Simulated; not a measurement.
# A defect in a wire: Cu wire along [110], 3 atoms a period, Si in place of one Cu

What does the defect do to the conductance?

Program: an electronic-structure code. Level of theory: DFT PBE, plane waves, PAW; relaxation of a wire's period, in the first sound run; inputs show where later runs differ. Results are calculated unless marked as measured.

## Step 1: The starting structure

The cell holds 3 atoms: 3 Cu. Its edges and angles: a = 8.615 Å, b = 9.367 Å, c = 2.567 Å, α = 90.0°, β = 90.0°, γ = 90.0°. Vacuum lies along a and b. The structure's axis is c.

## Step 2: Relaxation of atoms and period

Band widths follow the bond lengths, so the wire is relaxed first. The atoms and the third cell vector are free; the box across stays fixed as vacuum. A Fermi-Dirac smearing is set since the result may be a metal. The pressure printed is a third of the stress's trace over the whole box, vacuum included; only the stress along the axis is relaxed.

Contents of input.yaml:

```yaml
crystal:
  lattice:
    - [8.615, 0.0, 0.0]
    - [0.0, 9.367, 0.0]
    - [0.0, 0.0, 2.5667976157]
  atoms:
    - { symbol: Cu, position: [0.394660476, 0.362976407, 0.0] }
    - { symbol: Cu, position: [0.605339524, 0.499989197, 0.5] }
    - { symbol: Cu, position: [0.394660476, 0.637001987, 0.0] }
kpoints:
  mp_grid: { grid: [1, 1, 32] }
scf:
  occupations: { method: fermi_dirac, width: 0.05 }
hamiltonian:
  xc: pbe
relax:
  cell: { fix: [a, b, alpha, beta, gamma] }
  max_steps: 60
```

On the command line:

```sh
> dft run input.yaml --threads 8 --pin off --max-ram 16384MiB --backend cpu --events-out ev --progress --plain --runs-dir out
```

Numbers of over 12 decimals in the logs are rounded to 6 here.

The log of the run:

```text
Engine: dft, aarch64-unknown-linux-gnu
Pseudopotentials: kind: paw
Pseudopotential: Cu, paw, valence charge 19, recommended cutoff 420 eV (normal), Cu.paw
Functional definition: PBE
  parameter kappa = 0.804
  parameter beta = 0.066725
  exchange = pbe_x(kappa = kappa, mu = beta*pi^2/3)
  correlation = pbe_c(beta = beta)
Crystal: 3 atoms, lattice volume = 207.132 Å³
Basis set: ecut = 420 eV, 4059 PW (Γ), exchange–correlation on 120×128×36 points (8 copies of the dense FFT grid, shifted against one another)
Bands: 35, of which v1, the nominal top of the filled ones, is band 29 counted from 1 (28 counted from 0)
Symmetry: 4 space group operations
Space group: Pmm2 (ITA 25), of the structure as read, at distance tolerance 5.9e-5 Å
k-points: 17 of 32
Non-local potential: Cu, projectors of the file, l = 0: 3, l = 1: 2, l = 2: 3, l = 3: 1
PAW form: soft (Blöchl's): semilocal exchange-correlation on the pseudo side does not see the compensation charge
PAW one-centre angular grid: Cu, 590 points (default); XC on 64 Gauss nodes
Initial density: superposition of atomic densities (neutral atoms: chi_scale 0, normalization atom), corrected by the library's trained network
Initial wavefunctions: pseudopotential atomic-orbital guess
Functional: x = pbe(κ = 0.804, μ = 0.219515), c = pbe(β = 0.066725)
SCF iter   1: F=—  HF=-19871.749602 eV  |F-HF|=—  |Δ(HF+E_count)|=         —  Δρ=5.38e-3  dr2=6.89e-2  ethr=1.77e-3  ⟨swp⟩=6.9  Hψ=2647  notcnv=0  defer=1
preconditioner: auto → LDOS  [insulator: Δε(μ)=0.153 eV  Ē_g=5.872 eV  σ=0.050 eV  W_gap=0.58  n_scr=32 (ndim 8)  ℏωp=14.8 eV  f_vac=0.684  D(μ)=1.41/eV (n_scr^D=8)  ε∞_Penn≈7.4  β→1.0]
SCF iter   2: F=—  HF=-19871.768267 eV  |F-HF|=—  |Δ(HF+E_count)|=   1.87e-2  Δρ=1.05e-2  dr2=1.47e-1  ethr=1.21e-4  ⟨swp⟩=3.1  Hψ=1283  notcnv=0  defer=19
SCF iter   3: F=—  HF=-19871.747884 eV  |F-HF|=—  |Δ(HF+E_count)|=   2.04e-2  Δρ=5.17e-3  dr2=3.26e-2  ethr=1.21e-4  ⟨swp⟩=2.4  Hψ=1154  notcnv=0  defer=19
SCF iter   4: F=—  HF=-19871.740693 eV  |F-HF|=—  |Δ(HF+E_count)|=   7.19e-3  Δρ=1.03e-3  dr2=2.19e-3  ethr=5.72e-5  ⟨swp⟩=2.0  Hψ=1027  notcnv=0  defer=19
SCF iter   5: F=—  HF=-19871.740318 eV  |F-HF|=—  |Δ(HF+E_count)|=   3.75e-4  Δρ=3.21e-4  dr2=1.59e-4  ethr=3.84e-6  ⟨swp⟩=2.0  Hψ=908  notcnv=0  defer=19
SCF iter   6: F=—  HF=-19871.740322 eV  |F-HF|=—  |Δ(HF+E_count)|=   4.41e-6  Δρ=2.65e-4  dr2=9.02e-5  ethr=2.79e-7  ⟨swp⟩=2.0  Hψ=857  notcnv=0  defer=19
SCF iter   7: F=—  HF=-19871.740366 eV  |F-HF|=—  |Δ(HF+E_count)|=   4.36e-5  Δρ=2.75e-5  dr2=1.20e-6  ethr=1.58e-7  ⟨swp⟩=2.0  Hψ=890  notcnv=0  defer=19
SCF iter   8: F=-19871.740366 eV  HF=-19871.740366 eV  |F-HF|=2.66e-8  |Δ(HF+E_count)|=   2.12e-8  Δρ=5.05e-6  dr2=9.45e-8  ethr=1.75e-10  ⟨swp⟩=3.5  Hψ=2447  notcnv=0
SCF 1 converged in 8 iterations: F = -19871.740366 eV  dr2 = 9.45e-8
  greatest PAW one-centre occupation: 1.000 electrons in one spin orbital (limit 2), on the Cu atom at site 2 (counted from 0), in its partial waves of l = 0
relax step   1: F+E_penalty+E_count = -19871.74036556 eV  Δ(F+E_penalty+E_count) = +0.000e0 eV  max|allowed force component| = 8.648e-1 eV/Å  Δτ_max = 0.0000 Å  P = -1.920 GPa  Ω = 207.132 Å³  fix = [a, b, alpha, beta, gamma]  reactions: a -1.109, b -1.099 GPa  (8 SCF iters, dr2 threshold 1.00e-7 eV, accepted)
Crystal: 3 atoms, lattice volume = 200.589 Å³
Basis set: ecut = 420 eV, 3903 PW (Γ), exchange–correlation on 120×128×36 points (8 copies of the dense FFT grid, shifted against one another)
Initial density: handed on by an earlier stage of this run
Initial wavefunctions: those handed on with the density
iter 1 solved again at ethr=1.25e-4 eV; its pass at ethr=3.10e-3 eV (dr2=7.14e-2 eV) is discarded
SCF iter   1: F=—  HF=-19871.939937 eV  |F-HF|=—  |Δ(HF+E_count)|=         —  Δρ=7.72e-3  dr2=7.21e-2  ethr=1.25e-4  ⟨swp⟩=2.1  Hψ=2929  notcnv=0
preconditioner: auto → LDOS  [metal: Δε(μ)=0.115 eV  Ē_g=6.193 eV  σ=0.050 eV  W_gap=0.44  n_scr=32 (ndim 8)  ℏωp=15.1 eV  f_vac=0.685  D(μ)=1.31/eV (n_scr^D=8)  β→1.0]
SCF iter   2: F=—  HF=-19872.011962 eV  |F-HF|=—  |Δ(HF+E_count)|=   7.20e-2  Δρ=1.85e-2  dr2=3.75e-1  ethr=1.25e-4  ⟨swp⟩=2.5  Hψ=1199  notcnv=0  recentre
SCF iter   3: F=—  HF=-19871.927767 eV  |F-HF|=—  |Δ(HF+E_count)|=   8.42e-2  Δρ=2.87e-3  dr2=1.01e-2  ethr=1.25e-4  ⟨swp⟩=2.3  Hψ=1306  notcnv=0  defer=17
SCF iter   4: F=—  HF=-19871.925744 eV  |F-HF|=—  |Δ(HF+E_count)|=   2.02e-3  Δρ=2.62e-4  dr2=5.89e-5  ethr=1.78e-5  ⟨swp⟩=2.0  Hψ=853  notcnv=0  defer=17
SCF iter   5: F=—  HF=-19871.925866 eV  |F-HF|=—  |Δ(HF+E_count)|=   1.22e-4  Δρ=2.90e-4  dr2=1.10e-4  ethr=1.03e-7  ⟨swp⟩=2.1  Hψ=1109  notcnv=0  defer=17
SCF iter   6: F=—  HF=-19871.925849 eV  |F-HF|=—  |Δ(HF+E_count)|=   1.67e-5  Δρ=7.82e-5  dr2=8.78e-6  ethr=1.03e-7  ⟨swp⟩=2.0  Hψ=849  notcnv=0  defer=17
SCF iter   7: F=—  HF=-19871.925848 eV  |F-HF|=—  |Δ(HF+E_count)|=   1.72e-6  Δρ=2.19e-5  dr2=5.99e-7  ethr=1.54e-8  ⟨swp⟩=2.0  Hψ=818  notcnv=0  defer=17
SCF iter   8: F=-19871.925848 eV  HF=-19871.925848 eV  |F-HF|=1.78e-9  |Δ(HF+E_count)|=   1.12e-7  Δρ=2.14e-6  dr2=7.74e-9  ethr=5.26e-10  ⟨swp⟩=4.7  Hψ=1999  notcnv=0
SCF 2 converged in 8 iterations: F = -19871.925848 eV  dr2 = 7.74e-9
relax step   2: F+E_penalty+E_count = -19871.92584752 eV  Δ(F+E_penalty+E_count) = -1.855e-1 eV  max|allowed force component| = 4.300e-1 eV/Å  Δτ_max = 0.0395 Å  P = -1.063 GPa  Ω = 200.589 Å³  energy of the carried Pulay correction = +8.192e-4 eV  fix = [a, b, alpha, beta, gamma]  reactions: a -0.501, b -0.546 GPa  (8 SCF iters, dr2 threshold 3.00e-7 eV, accepted)
Crystal: 3 atoms, lattice volume = 190.487 Å³
Basis set: ecut = 420 eV, 3697 PW (Γ), exchange–correlation on 120×128×36 points (8 copies of the dense FFT grid, shifted against one another)
iter 1 solved again at ethr=2.33e-4 eV; its pass at ethr=3.10e-3 eV (dr2=1.33e-1 eV) is discarded
SCF iter   1: F=—  HF=-19872.006191 eV  |F-HF|=—  |Δ(HF+E_count)|=         —  Δρ=1.08e-2  dr2=1.33e-1  ethr=2.33e-4  ⟨swp⟩=1.6  Hψ=3384  notcnv=0
preconditioner: auto → LDOS  [insulator: Δε(μ)=0.162 eV  Ē_g=6.558 eV  σ=0.050 eV  W_gap=0.54  n_scr=32 (ndim 8)  ℏωp=15.5 eV  f_vac=0.690  D(μ)=1.34/eV (n_scr^D=8)  ε∞_Penn≈6.6  β→1.0]
SCF iter   2: F=—  HF=-19872.122480 eV  |F-HF|=—  |Δ(HF+E_count)|=   1.16e-1  Δρ=2.44e-2  dr2=6.10e-1  ethr=2.33e-4  ⟨swp⟩=3.8  Hψ=1526  notcnv=0  recentre
SCF iter   3: F=—  HF=-19871.983238 eV  |F-HF|=—  |Δ(HF+E_count)|=   1.39e-1  Δρ=3.93e-3  dr2=1.81e-2  ethr=2.33e-4  ⟨swp⟩=3.0  Hψ=1390  notcnv=0  defer=19
SCF iter   4: F=—  HF=-19871.979514 eV  |F-HF|=—  |Δ(HF+E_count)|=   3.72e-3  Δρ=5.17e-4  dr2=2.50e-4  ethr=3.17e-5  ⟨swp⟩=2.0  Hψ=875  notcnv=0  defer=19
SCF iter   5: F=—  HF=-19871.979701 eV  |F-HF|=—  |Δ(HF+E_count)|=   1.86e-4  Δρ=5.53e-4  dr2=3.40e-4  ethr=4.38e-7  ⟨swp⟩=2.5  Hψ=1205  notcnv=0  defer=19
SCF iter   6: F=—  HF=-19871.979660 eV  |F-HF|=—  |Δ(HF+E_count)|=   4.01e-5  Δρ=9.02e-5  dr2=1.59e-5  ethr=4.38e-7  ⟨swp⟩=2.0  Hψ=895  notcnv=0  defer=19
SCF iter   7: F=—  HF=-19871.979657 eV  |F-HF|=—  |Δ(HF+E_count)|=   3.63e-6  Δρ=3.02e-5  dr2=1.10e-6  ethr=2.79e-8  ⟨swp⟩=2.0  Hψ=853  notcnv=0  defer=19
SCF iter   8: F=-19871.979657 eV  HF=-19871.979657 eV  |F-HF|=7.68e-8  |Δ(HF+E_count)|=   1.25e-7  Δρ=7.52e-6  dr2=9.91e-8  ethr=5.26e-10  ⟨swp⟩=5.0  Hψ=2362  notcnv=0
SCF 3 converged in 8 iterations: F = -19871.979657 eV  dr2 = 9.91e-8
relax step   3: F+E_penalty+E_count = -19871.97965656 eV  Δ(F+E_penalty+E_count) = -5.381e-2 eV  max|allowed force component| = 2.695e-1 eV/Å  Δτ_max = 0.0486 Å  P = +0.723 GPa  Ω = 190.487 Å³  energy of the carried Pulay correction = +2.137e-3 eV  fix = [a, b, alpha, beta, gamma]  reactions: a +0.505, b +0.460 GPa  (8 SCF iters, dr2 threshold 3.00e-7 eV, accepted)
[...]
relax step   4: F+E_penalty+E_count = -19871.99382079 eV  Δ(F+E_penalty+E_count) = -1.416e-2 eV  max|allowed force component| = 1.143e-2 eV/Å  Δτ_max = 0.0137 Å  P = +0.033 GPa  Ω = 193.825 Å³  energy of the carried Pulay correction = +1.694e-3 eV  fix = [a, b, alpha, beta, gamma]  reactions: a +0.095, b +0.140 GPa  (7 SCF iters, dr2 threshold 3.00e-7 eV, accepted)
[...]
relax step   5: F+E_penalty+E_count = -19871.99407697 eV  Δ(F+E_penalty+E_count) = -2.562e-4 eV  max|allowed force component| = 2.534e-3 eV/Å  Δτ_max = 0.0024 Å  P = +0.078 GPa  Ω = 193.394 Å³  energy of the carried Pulay correction = +1.751e-3 eV  fix = [a, b, alpha, beta, gamma]  reactions: a +0.108, b +0.121 GPa  (7 SCF iters, dr2 threshold 4.54e-8 eV, accepted)
Initial wavefunctions: pseudopotential atomic-orbital guess (no wavefunctions were taken with the density)
iter 1 solved again at ethr=2.93e-6 eV; its pass at ethr=3.10e-3 eV (dr2=1.67e-3 eV) is discarded
SCF iter   1: F=—  HF=-19871.991267 eV  |F-HF|=—  |Δ(HF+E_count)|=         —  Δρ=1.27e-4  dr2=5.15e-6  ethr=2.93e-6  ⟨swp⟩=2.6  Hψ=4025  notcnv=0
eigensolver tolerance schedule: the retry pair's looser diagonalisation over-reported the residual by 323.19 of it (diagonalisation noise at 0.44 of the residual, at the tolerance the schedule requests for it); recorded, not acted on — ethr = c·dr2/N_el stays at c = 1.0e-1
preconditioner: auto → LDOS  [metal: Δε(μ)=0.145 eV  Ē_g=6.549 eV  σ=0.050 eV  W_gap=0.50  n_scr=32 (ndim 8)  ℏωp=15.3 eV  f_vac=0.689  D(μ)=1.26/eV (n_scr^D=8)  β→1.0]
SCF iter   2: F=—  HF=-19871.991364 eV  |F-HF|=—  |Δ(HF+E_count)|=   9.74e-5  Δρ=3.07e-4  dr2=1.08e-4  ethr=9.04e-9  ⟨swp⟩=3.1  Hψ=1293  notcnv=0
SCF iter   3: F=—  HF=-19871.991361 eV  |F-HF|=—  |Δ(HF+E_count)|=   3.33e-6  Δρ=3.11e-4  dr2=1.01e-4  ethr=9.04e-9  ⟨swp⟩=3.0  Hψ=1353  notcnv=0
SCF iter   4: F=—  HF=-19871.991340 eV  |F-HF|=—  |Δ(HF+E_count)|=   2.05e-5  Δρ=9.53e-5  dr2=9.65e-6  ethr=9.04e-9  ⟨swp⟩=2.0  Hψ=1082  notcnv=0
SCF iter   5: F=—  HF=-19871.991338 eV  |F-HF|=—  |Δ(HF+E_count)|=   1.92e-6  Δρ=1.69e-5  dr2=3.32e-7  ethr=9.04e-9  ⟨swp⟩=2.0  Hψ=866  notcnv=0
SCF iter   6: F=—  HF=-19871.991338 eV  |F-HF|=—  |Δ(HF+E_count)|=   7.64e-8  Δρ=3.95e-6  dr2=1.93e-8  ethr=5.82e-10  ⟨swp⟩=2.0  Hψ=862  notcnv=0
SCF iter   7: F=—  HF=-19871.991338 eV  |F-HF|=—  |Δ(HF+E_count)|=   4.08e-9  Δρ=4.93e-7  dr2=2.76e-10  ethr=3.39e-11  ⟨swp⟩=2.0  Hψ=866  notcnv=0
SCF iter   8: F=—  HF=-19871.991338 eV  |F-HF|=—  |Δ(HF+E_count)|=  2.04e-10  Δρ=2.09e-7  dr2=4.08e-11  ethr=1.00e-12  ⟨swp⟩=2.0  Hψ=863  notcnv=0
SCF iter   9: F=-19871.991338 eV  HF=-19871.991338 eV  |F-HF|=0.00e0  |Δ(HF+E_count)|=  1.89e-10  Δρ=5.75e-8  dr2=6.03e-12  ethr=1.00e-12  ⟨swp⟩=6.0  Hψ=2675  notcnv=0
SCF 6 converged in 9 iterations: F = -19871.991338 eV  dr2 = 6.03e-12
  greatest PAW one-centre occupation: 1.000 electrons in one spin orbital (limit 2), on the Cu atom at site 0 (counted from 0), in its partial waves of l = 0
relax step   6: F+E_penalty+E_count = -19871.99133834 eV  Δ(F+E_penalty+E_count) = +2.739e-3 eV  max|allowed force component| = 2.118e-3 eV/Å  Δτ_max = 0.0000 Å  P = +0.086 GPa  Ω = 193.394 Å³  fix = [a, b, alpha, beta, gamma]  reactions: a +0.114, b +0.125 GPa  stress off target by 1.89e-2 GPa on what of the cell is left free  SCF on the basis re-selected at this cell (its energy is not comparable with the rows above)  (9 SCF iters)
basis re-selected at this cell: Δ(F+E_penalty+E_count) = +2.739e-3 eV, ΔP = +0.008 GPa vs the last step (what re-selecting the basis moved, of the pressure what is left beyond the Pulay correction that the steps carried, after the strain that the cell walked since its last selection, with what the two solves' SCF thresholds leave and, on support functions, any second-order correction that the steps lacked; it is no m [...]
SCF converged after 9 iterations
Free energy (F): -19871.991338 eV
Harris-Foulkes:  -19871.991338 eV  (|F-HF|=0.00e0)
Internal energy: -19871.980910 eV  (E = F + TS)
E sigma→0 (E₀):  -19871.986124 eV
Entropy (-TS):   -0.010428 eV (-3.476 meV/atom)
Fermi energy:    -0.702226 eV
--- Per-component energies (eV) ---
  E_band       = -2026.931867
  E_kinetic    = 899.458664
  E_local      = -34359.626664  (includes V_loc(G=0)·N_el)
  E_nonlocal   = 1185.574599
  E_hartree    = 15984.477946
  E_xc         = -262.523437
  E_vxc        = -338.116028  (∫ρ·V_xc dr)
  E_paw        = -5003.539254  (= ΣΔE_a)
  E_vpaw       = -1383.179286  (= ΣTr[D̂ρ^β])
  E_aug_tail   = 0.000910  (compensation charges beyond the density's cutoff)
  E_ewald      = 1684.196325
  E_smearing   = -0.010428  (= −TS)
  E_closure    = -0.000000  (closes the sum)
  Σ components = -19871.991338   (vs F -19871.991338, Δ=0.00e0)
--- Forces (eV/Å), atoms counted from 1 ---
  atom   1  Cu     0.00104890     0.00103254     0.00000000
  atom   2  Cu    -0.00212760    -0.00000000     0.00000000
  atom   3  Cu     0.00104890    -0.00103254    -0.00000000
  max |Σ_I F_I| component: 2.98e-5 eV/Å
--- Stress (GPa, compression-positive) ---
        0.113724      -0.000000       0.000000
       -0.000000       0.125436       0.000000
        0.000000       0.000000       0.018904
  P = ⅓ Tr σ = 0.0860 GPa (0.860 kbar)
--- Relaxed structure (5 steps of the walk, 5 accepted, 1 SCFs on fresh bases) ---
  F+E_penalty+E_count = -19871.99133834 eV   max|allowed force component| = 2.118e-3 eV/Å   (the final SCF, on the basis selected at the relaxed cell)
  cell:  # Å, volume = 193.3940 Å³
    - [8.615, 0.0, 0.0]
    - [0.0, 9.367, 0.0]
    - [0.0, 0.0, 2.396554]
  atoms:
    - { symbol: Cu, position: [0.396887, 0.370883, 0.0] }
    - { symbol: Cu, position: [0.600887, 0.499989197, 0.5] }
    - { symbol: Cu, position: [0.396887, 0.629095, 0.0] }
```

It took 8.6 s on 8 threads of Arm Neoverse V2, shared host; peak memory 0.64 GiB; 62 s of CPU time.

Relaxation path:

| step | energy less that of the first step (eV) | largest force component (eV/Å) | pressure (GPa) | volume (Å³) |
| --- | --- | --- | --- | --- |
| 1 | 0.0000 | 0.8648 | -1.92 | 207.13 |
| 2 | -0.1855 | 0.4300 | -1.06 | 200.59 |
| 3 | -0.2393 | 0.2695 | 0.72 | 190.49 |
| 4 | -0.2535 | 0.0114 | 0.03 | 193.82 |
| 5 | -0.2537 | 0.0025 | 0.08 | 193.39 |
| 6* | -0.2510 | 0.0021 | 0.09 | 193.39 |

Relaxation steps marked * repeat the geometry before them on a plane-wave basis chosen anew for their cell, so energy and pressure can jump there.

The run keeps the 4 symmetry operations that it works with, so distortions that break them were not tested.

| cell as run | before | after | change |
| --- | --- | --- | --- |
| c (Å) | 2.567 | 2.397 | -6.6 % |

The atoms that moved most (Å, along periodic axes as changes of fractional coordinates times the final cell, across vacuum about the mean position):

| atom | dx | dy | dz | length |
| --- | --- | --- | --- | --- |
| Cu3 | 0.019 | -0.074 | 0.000 | 0.077 |
| Cu1 | 0.019 | 0.074 | 0.000 | 0.077 |
| Cu2 | -0.038 | 0.000 | 0.000 | 0.038 |

The relaxed structure:

```cif
data_structure
_symmetry_space_group_name_H-M 'P 1'
_symmetry_Int_Tables_number 1
_cell_length_a 8.6150
_cell_length_b 9.3670
_cell_length_c 2.3966
_cell_angle_alpha 90.000
_cell_angle_beta 90.000
_cell_angle_gamma 90.000
_cell_volume 193.39
loop_
_atom_site_label
_atom_site_type_symbol
_atom_site_fract_x
_atom_site_fract_y
_atom_site_fract_z
_atom_site_occupancy
Cu1 Cu 0.39689 0.37088 0.00000 1
Cu2 Cu 0.60089 0.49999 0.50000 1
Cu3 Cu 0.39689 0.62910 0.00000 1
```

Numbers from this step:

```yaml
energy_at_zero_smearing: -19871.9861 eV
cell_length_along_the_wire: 2.397 Å
```

The cell's length comes to 2.397 Å with spin left out.

[end of part 1 of 3]

[Logs are printed without paths, hosts, clocks, repeated set-up lines and the standing remarks that a program may print on its own settings, such as how far it seeks lower states.]

[Hosts, paths, dates, database ids (printed as entryN), source tags and the programs' standing remarks are cut or masked in the printed files.]
